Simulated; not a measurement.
What a trial cell of Zn₃Mo relaxes into

Level of theory: DFT PBE, scalar-relativistic, plane waves, PAW. Cutoff 420 eV, Γ-centred k mesh, Gaussian smearing, no spin polarisation in the final step.

The start puts Zn₃Mo on the Li3N structure type (P6/mmm, No. 191), with Mo in place of N, Zn in place of Li, at a guessed volume.

```
Zn Mo
1.0
     4.02511    0.00000    0.00000
    -2.01255    3.48584    0.00000
     0.00000    0.00000    4.24808
Zn Mo
3 1
Direct
  0.00000 0.00000 0.50000
  0.33333 0.66667 0.00000
  0.66667 0.33333 0.00000
  0.00000 0.00000 0.00000
```

Cell and atoms relax at zero pressure; the relaxation can't lower the symmetry of the start. After a coarse first stage the cell is made exact in the group found at 0.06 Å.

Formation energies are uncorrected and refer to the elements' standard structures at the same level.

**Question.** Which crystal results?

**Answer.** It keeps P6/mmm (No. 191). The result has the Li3N structure. Conventional cell: a = 4.505 Å, c = 5.069 Å. Zn on Wyckoff site b (1 atom of the primitive cell) has 2 Mo at 2.53 Å; Zn on Wyckoff site c (2 atoms of the primitive cell) is coordinated by 3 Mo at 2.60 Å and 3 Zn at 2.60 Å; around Mo lie 8 Zn at 2.53–2.60 Å.

```
Zn Mo
1.0
     4.50454    0.00000    0.00000
    -2.25227    3.90105    0.00000
     0.00000    0.00000    5.06921
Zn Mo
3 1
Direct
  0.00000 0.00000 0.50000
  0.33333 0.66667 0.00000
  0.66667 0.33333 0.00000
  0.00000 0.00000 0.00000
```

**Question.** What are its volume, energy, density and gap?

**Answer.** The volume per atom is 22.27 Å³. The density is 5.44 g/cm³. The energy over the elements is 0.76 eV/atom and the gap on the 12×12×10 mesh is 0 eV (a metal).

The final run used a 12×12×10 mesh on its 4-atom cell and 0.10 eV smearing. For metals, differences of a few meV/atom aren't resolved. A structure relaxed within its symmetry needn't be a true minimum.

Cost: 3 runs of about 1.9 core-minutes in all, on Arm Neoverse V1 (shared hosts).